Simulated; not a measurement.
# Calculated with an electronic-structure code: NiC₂S₂N₂, single run

input.yaml:

```yaml
crystal:
  lattice:
    - [0.0, 3.713723, 0.0]
    - [5.313115, -1.856861, 0.0]
    - [1.740053, 0.0, -5.896937]
  atoms:
    - { symbol: Ni, position: [0.0, 0.0, 0.0] }
    - { symbol: "N", position: [0.86201, 0.72402, 0.82944] }
    - { symbol: "N", position: [0.13799, 0.27598, 0.17056] }
    - { symbol: C, position: [0.7618, 0.5236, 0.7829] }
    - { symbol: C, position: [0.2382, 0.4764, 0.2171] }
    - { symbol: S, position: [0.6218, 0.2436, 0.739] }
    - { symbol: S, position: [0.3782, 0.7564, 0.261] }
  symmetry: { tolerance: 0.0003 }
kpoints:
  mp_grid: { grid: [5, 5, 3], shift: [0, 0, 0] }
magnetization:
  spin_polarized: false
scf:
  occupations: { method: methfessel_paxton, width: 0.0175 }
hamiltonian:
  pseudopotentials: { kind: paw }
  xc: pbe
basis:
  ecutwfc: 420
  ecutrho_ratio: 9
output:
  forces: true
  stress: true
  eigenvalues: true
```

Launch command:

```bash
dft run input.yaml --threads 1 --pin off --max-ram 2560MiB --backend cpu --events-out ev --progress --plain --runs-dir out
```

Origin of the cell: a known structure type with other elements, at an estimated volume, so it need not be a known compound.

Output (shortened):

```
SCF iter   1: F=—  HF=-8911.316032 eV  Δρ=1.00e-2  dr2=1.89e-2
SCF iter   2: F=—  HF=-8911.340225 eV  S|Δr|=    0.00e0  Δρ=2.62e-2  dr2=1.54e-1  defer=48
SCF iter   3: F=—  HF=-8911.314068 eV  S|Δr|=    0.00e0  Δρ=3.78e-3  dr2=3.11e-3  defer=48
SCF iter   4: F=—  HF=-8911.313179 eV  S|Δr|=    0.00e0  Δρ=9.15e-4  dr2=4.24e-4  defer=24
SCF iter   5: F=—  HF=-8911.313096 eV  S|Δr|=    0.00e0  Δρ=3.13e-4  dr2=6.83e-5  defer=24
SCF iter   6: F=—  HF=-8911.313070 eV  S|Δr|=    0.00e0  Δρ=2.63e-4  dr2=2.95e-5  defer=24
SCF iter   7: F=—  HF=-8911.313065 eV  S|Δr|=    0.00e0  Δρ=1.37e-4  dr2=5.36e-6  defer=24
SCF iter   8: F=—  HF=-8911.313064 eV  S|Δr|=    0.00e0  Δρ=1.94e-5  dr2=2.64e-7  defer=24
SCF iter   9: F=—  HF=-8911.313064 eV  S|Δr|=    0.00e0  Δρ=2.80e-5  dr2=3.32e-7
SCF iter  10: F=—  HF=-8911.313064 eV  S|Δr|=    0.00e0  Δρ=2.46e-5  dr2=1.53e-7
SCF iter  11: F=-8911.313064 eV  HF=-8911.313064 eV  S|Δr|=    0.00e0  Δρ=1.52e-6  dr2=1.59e-9
SCF 1 converged in 11 iterations: F = -8911.313064 eV  dr2 = 1.59e-9
SCF converged after 11 iterations
Stability not checked: this state was not tested for a lower state beside it, because cold or Methfessel-Paxton smearing, or corrected tetrahedra, fill the levels in a way that the test cannot read (fill_not_monotonic; […]
Free energy (F): -8911.313064 eV
Harris-Foulkes:  -8911.313064 eV  (|F-HF|=1.23e-9)
Internal energy: -8911.313053 eV  (E = F + TS)
E sigma→0 (E₀):  -8911.313061 eV
Entropy (-TS):   -0.000011 eV (-0.002 meV/atom)
Fermi energy:    4.246632 eV
--- Per-component energies (eV) ---
  E_band       = -642.521553
  E_kinetic    = 925.536733
  E_local      = -7378.586679  (includes V_loc(G=0)·N_el)
  E_nonlocal   = 849.962071
  E_hartree    = 3049.492312
  E_xc         = -486.170331
  E_vxc        = -543.275066  (∫ρ·V_xc dr)
  E_paw        = -3288.432836  (= ΣΔE_a)
  E_vpaw       = -595.146331  (= ΣTr[D̂ρ^β])
  E_aug_tail   = 0.000040  (compensation charges beyond the density's cutoff)
  E_ewald      = -2583.114363
  E_smearing   = -0.000011  (= −TS)
  Σ components = -8911.313064   (vs F -8911.313064, Δ=0.00e0)
--- Forces (eV/Å), atoms counted from 1 ---
  atom   1  Ni     0.000000    -0.000000     0.000000
  atom   2  N      1.280697     0.000000    -0.115663
  atom   3  N     -1.280697    -0.000000     0.115663
  atom   4  C      2.205478     0.000000    -0.896520
  atom   5  C     -2.205478    -0.000000     0.896520
  atom   6  S     -2.421247    -0.000000     0.149459
  atom   7  S      2.421247     0.000000    -0.149459
  max |Σ_I F_I| component: 0.00e0 eV/Å
--- Stress (GPa, compression-positive) ---
        3.985414       0.000000       0.833874
        0.000000      -1.246722       0.000000
        0.833874       0.000000      -1.457658
  P = ⅓ Tr σ = 0.4270 GPa (4.270 kbar)
```

Caveats: no spin polarisation, so a magnetic state may lie lower; the k mesh is coarse if the cell is a metal.

It ran for 8.5 s of wall time on 1 CPU thread(s) of a shared host, from the program's own first density.
